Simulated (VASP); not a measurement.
Wanted: the native input for a VASP 6.6.1 run.

```
Task                   : single point
Functional             : PBE
Potentials or basis    : VASP PAW PBE potentials, release 64 (Sr_sv, Zr_sv, O)
Cutoff                 : 520 eV
k mesh                 : 6 × 6 × 6
Occupations            : fermi-dirac, width 0.02 eV
Spin                   : no spin polarisation
Dipole correction      : no
Further INCAR settings : ALGO = Normal; EDIFF = 1e-06; NBANDS = 28
```

The structure of SrZrO3 lies in POSCAR:

```
SrZrO3
1.0
    4.2513592461      0.0000000000      0.0000000000
    0.0000000000      4.2513592461      0.0000000000
    0.0000000000      0.0000000000      4.1032703003
Sr Zr O
1 1 3
Direct
    0.0000000000      0.0000000000      0.0000000000
    0.5000000000      0.5000000000      0.5000000000
    0.5000000000      0.5000000000      0.0000000000
    0.5000000000      0.0000000000      0.5000000000
    0.0000000000      0.5000000000      0.5000000000
```

The cell was built by a generator and needn't be a form met in nature.

The cell isn't the ideal one: epitaxial_xy strain +2.5%.

One way to write it, as run:

INCAR

```
ALGO = Normal ; EDIFF = 1E-6
ENCUT = 520 ; GGA = PE
ISIF = 2 ; ISMEAR = -1
LASPH = True ; LCHARG = False
LREAL = False ; LWAVE = False
NBANDS = 28 ; NELM = 100
PREC = Accurate ; SIGMA = 0.02
```

KPOINTS

```
k-points
0
Gamma
  6 6 6
```

Potentials or basis: VASP PAW PBE potentials, release 64 (Sr_sv, Zr_sv, O).

Launch:

```sh
$ cat potpaw_PBE.64/Sr_sv/POTCAR potpaw_PBE.64/Zr_sv/POTCAR potpaw_PBE.64/O/POTCAR > POTCAR
$ mpirun -np 1 vasp_std > vasp.out
```

Results of the run:

```json
{
  "Pressure": "-2.5 GPa",
  "Band gap on the k mesh": "3.16 eV, indirect (least direct gap 3.45 eV)"
}
```

Wall time 32 s on 1 thread of Intel(R) Xeon(R) Platinum 8559C (Emerald Rapids), on a shared host, peak memory 0.22 GiB.
